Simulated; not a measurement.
What a trial cell of FeSe3 relaxes into

All numbers below come from DFT PBE, scalar-relativistic, plane waves, PAW. Cutoff 420 eV, Γ-centred k mesh, Gaussian smearing, collinear spin, first started from parallel moments.

The start puts FeSe3 on the Li3N structure type (P6/mmm, No. 191), with Fe in place of N, Se in place of Li, at a guessed volume.

```
CELL_PARAMETERS angstrom
4.67563 0.00000 0.00000
-2.33781 4.04921 0.00000
0.00000 0.00000 4.93464
ATOMIC_POSITIONS crystal
Fe 0.00000 0.00000 0.00000
Se 0.00000 0.00000 0.50000
Se 0.33333 0.66667 0.00000
Se 0.66667 0.33333 0.00000
```

Cell and atoms relax at zero pressure; the relaxation can't lower the symmetry of the start.

Formation energies are uncorrected and refer to the elements' standard structures at the same level.

Question: Describe the relaxed structure.

Answer: It keeps P6/mmm (No. 191). The result has the Li3N structure. Conventional cell: a = 4.729 Å, c = 4.619 Å. Fe is coordinated by 2 Se at 2.31 Å and 6 Se at 2.73 Å; Se on Wyckoff site b (1 atom of the primitive cell) is coordinated by 2 Fe at 2.31 Å; around Se on Wyckoff site c (2 atoms of the primitive cell) lie 3 Fe at 2.73 Å and 3 Se at 2.73 Å.

```
Fe Se
1.0
     4.72936    0.00000    0.00000
    -2.36468    4.09575    0.00000
     0.00000    0.00000    4.61866
Fe Se
1 3
Direct
  0.00000 0.00000 0.00000
  0.00000 0.00000 0.50000
  0.33333 0.66667 0.00000
  0.66667 0.33333 0.00000
```

Question: What are its volume, energy, gap and moment?

Answer: The volume per atom is 22.37 Å³, the density is 5.43 g/cm³ and the energy over the elements is 0.34 eV/atom. The gap on the 12×12×10 mesh is 0 eV (a metal), the net moment per atom is 0.67 μB and the largest site moment is 2.60 μB.

The final run used a 12×12×10 mesh on its 4-atom cell and 0.10 eV smearing. For metals, differences of a few meV/atom aren't resolved. A structure relaxed within its symmetry needn't be a true minimum.

Cost: 2 runs of about 6.6 core-minutes in all, on Arm Neoverse V2 (shared hosts).